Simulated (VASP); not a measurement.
A VASP 6.6.1 single-point calculation on BeTe

INCAR

```
LREAL = .FALSE.
ISIF = 2
ISPIN = 2
SIGMA = 0.5
PREC = Accurate
NBANDS = 11
ENCUT = 520
LWAVE = .FALSE.
NSW = 0
MAGMOM = 0.5 0.5
EDIFF = 1E-7
ALGO = Fast
ISMEAR = -4
GGA = PE
NELM = 120
LCHARG = .FALSE.
LASPH = .TRUE.
IBRION = -1
```

KPOINTS

```
KPOINTS created by Atomic Simulation Environment
0
Gamma
8 8 8
0 0 0
```

POSCAR

```
Be Te
 1.0000000000000000
     0.0754299633000000    2.9040535855999998    2.9040535855999998
     2.9040535855999998    0.0754299633000000    2.9040535855999998
     2.9040535855999998    2.9040535855999998    0.0754299633000000
 Be  Te
   1   1
Cartesian
  0.0058777175483593  0.0058777175483593  0.0058777175483593
  1.4650065660766405  1.4650065660766405  1.4650065660766405
```

The recommended PBE PAW datasets give the neutral cell 8 valence electrons.

Command

```
mpirun -np 1 vasp_std
```

Problem. Predict the outcome of this run.

Solution. It converged. Results: pressure -1.7 GPa; magnetic moment of the cell 0.00 μB.

OSZICAR

```
N       E                     dE             d eps       ncg     rms          rms(c)
DAV:   1     0.195187146801E+02    0.19519E+02   -0.30222E+03  2860   0.541E+02
DAV:   2    -0.641852417046E+01   -0.25937E+02   -0.25208E+02  3752   0.906E+01
DAV:   3    -0.756464082825E+01   -0.11461E+01   -0.11439E+01  3687   0.202E+01
DAV:   4    -0.757787879269E+01   -0.13238E-01   -0.13237E-01  3397   0.247E+00
DAV:   5    -0.757817125368E+01   -0.29246E-03   -0.29246E-03  3664   0.355E-01    0.422E+00
RMM:   6    -0.761847431662E+01   -0.40303E-01   -0.43482E-02  2873   0.145E+00    0.235E+00
RMM:   7    -0.759506828480E+01    0.23406E-01   -0.36204E-02  3122   0.138E+00    0.116E+00
RMM:   8    -0.760133658192E+01   -0.62683E-02   -0.14497E-02  3082   0.107E+00    0.379E-01
RMM:   9    -0.760141903910E+01   -0.82457E-04   -0.27720E-03  3430   0.497E-01    0.158E-01
RMM:  10    -0.760173688818E+01   -0.31785E-03   -0.85714E-04  3355   0.245E-01    0.667E-02
RMM:  11    -0.760181521272E+01   -0.78325E-04   -0.22143E-04  3450   0.141E-01    0.503E-02
RMM:  12    -0.760180476977E+01    0.10443E-04   -0.48213E-05  3417   0.738E-02    0.133E-02
RMM:  13    -0.760180853466E+01   -0.37649E-05   -0.11925E-05  3610   0.298E-02    0.702E-03
RMM:  14    -0.760180909838E+01   -0.56372E-06   -0.30523E-06  3571   0.163E-02    0.415E-03
RMM:  15    -0.760180910778E+01   -0.93983E-08   -0.95304E-07  3585   0.958E-03
   1 F= -.76018091E+01 E0= -.76018091E+01  d E =0.000000E+00  mag=     0.0000
```

Standard output (part)

```
POSCAR found type information on POSCAR BeTe
 POSCAR found :  2 types and       2 ions
 LDA part: xc-table for (Slater+PW92), standard interpolation
 POSCAR, INCAR and KPOINTS ok, starting setup
 WAVECAR not read
 entering main loop
```

On sound settings PBE gives a gap of 1.97 eV on its mesh and a pressure of -1.7 GPa for the intended cell.

Run time: the VASP run behind this (2 atoms in its input) took 59 s of wall time on one MPI rank of Intel Xeon Platinum 8488C. The host was shared with other jobs.
